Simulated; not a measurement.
Elements on the sites of an ideal hcp lattice, at a guessed lattice constant:

```
Zn Ta
1.0
     4.33733   -2.50416   -4.62649
     4.33733   -2.50416    4.62649
    -1.44578   -7.51248    0.00000
Zn Ta
10 10
Cartesian
  4.3374 -5.8431 1.1566
  1.4458 -0.8347 1.1566
  7.2289 -5.8431 1.1566
  5.7831 -3.3389 1.1566
  2.8915 -6.6777 -1.1566
  4.3373 -4.1736 3.4699
  7.2289 -4.1736 -1.1566
  4.3373 -4.1736 -1.1566
  2.8915 -1.6694 -1.1566
  0.0000 -6.6777 -1.1566
  1.4458 -5.8431 1.1566
  4.3374 -5.8431 -3.4699
  5.7831 -8.3472 1.1566
  2.8916 -3.3389 1.1566
  2.8916 -8.3472 -3.4699
  2.8916 -8.3472 1.1566
  2.8915 -6.6777 3.4699
  5.7831 -6.6777 -1.1566
  1.4457 -4.1736 -1.1566
  4.3373 -9.1819 -1.1566
```

Cell and atoms were relaxed without symmetry on coarser meshes and computed once more. Computed with an electronic-structure code, DFT PBE, scalar-relativistic, plane waves, PAW.

Plane waves to 420 eV, a k mesh through Γ of 5×5×5 on the computed 20-atom cell and Gaussian smearing (0.10 eV); no spin polarisation.

The relaxation ran on 2×2×2 (shifted) k points with a smearing of 0.1 eV, from sites shaken by 0.02 Å.

Question: What does the relaxation give?

Answer: A volume of 16.57 Å³/atom and no gap on the mesh. It lies 0.10 eV/atom above the elements' standard states (static lattices, no corrections for gases). The atoms leave their sites by 0.33 Å (root mean square) and 0.45 Å at most, and the cell stretches by up to 14.8 % at fixed volume, so the lattice hasn't survived.

```xyz
20
Lattice="4.4339 -2.9429 -5.2670 4.2434 -1.6875 4.4089 -1.5924 -7.1986 -0.9895" Properties=species:S:1:pos:R:3 pbc="T T T"
Zn    4.2198   -5.6545    0.1793
Zn    1.5196   -0.9208    1.1016
Zn    7.0314   -5.5164    0.0946
Zn    5.7296   -3.3410    0.6279
Zn    2.8697   -6.1680   -1.9576
Zn    4.3081   -3.0242    3.0397
Zn    5.6823  -10.9117   -2.9328
Zn    4.3297   -3.7818   -2.0045
Zn    1.3409   -8.5483   -2.4256
Zn   -0.0351   -6.3265   -1.9378
Ta    1.1998   -5.4796    0.3473
Ta    4.1780   -6.1479   -4.5084
Ta    5.6429   -8.0559    0.0671
Ta    2.9117   -3.2812    0.5863
Ta    2.7172   -8.8129   -4.9156
Ta    2.8224   -8.0921    0.0489
Ta    2.8963   -5.6406    2.6841
Ta    5.8383   -6.2568   -2.2620
Ta    1.4876   -3.7986   -1.9025
Ta    4.1970   -8.5648   -2.4050
```

The final mesh leaves forces up to 0.23 eV/Å and stresses up to 0.3 GPa: the relaxation ran on a coarser mesh, so the cell's shape, its bonds and its energy belong partly to that mesh.

Spin-orbit coupling is left out, which matters for the bands of heavy elements.

Cost: 2 runs of about 10 core-minutes in all (earlier runs that led there not counted), on Intel Xeon 6975P-C (Granite Rapids) (shared hosts).